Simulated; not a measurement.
# A decomposition energy, worked out: Al3Cu

Computed with DFT PBE, scalar-relativistic, plane waves, PAW. All cells share a 420 eV cutoff and Γ-centred k meshes spaced at most about 0.3 Å⁻¹ (about 0.25 or finer for metals, 2π included). No spin polarisation.

Formation energies are uncorrected and refer to the elements' standard structures at the same level.

All energies are static (0 K, no zero-point motion).

A trial structure of Al3Cu (reached from: a cell proposed by chemical analogy; relaxed: space group P4/mmm (No. 123), a = 2.808 Å, c = 7.661 Å) has a formation energy of -0.090 eV/atom. At its composition the lowest mixture among the elements and 6 reference phases computed alike (others may be missing) consists of these:

| phase | source | ΔE_f (eV/atom) |
| --- | --- | --- |
| Al (solid) | element | 0.000 |
| Al2Cu (Fm-3m) | Materials Project | -0.185 |

Problem. Write the balanced decomposition and find its energy per atom, per formula unit and per mole of formula units.

Solution. Balancing Al and Cu gives Al3Cu → Al + Al2Cu. The left side holds 4 atoms, and the products take 1/4 (Al) and 3/4 (Al2Cu) of them. The mixture therefore lies at 1/4 × (0.000) + 3/4 × (-0.185) = -0.139 eV/atom. The reaction energy is -0.139 − (-0.090) = -0.049 eV/atom. Times 4 atoms that is -0.196 eV per Al3Cu, and times 96.485 it is -19 kJ per mole of Al3Cu. Decomposition is downhill, so the trial structure is unstable against this mixture.
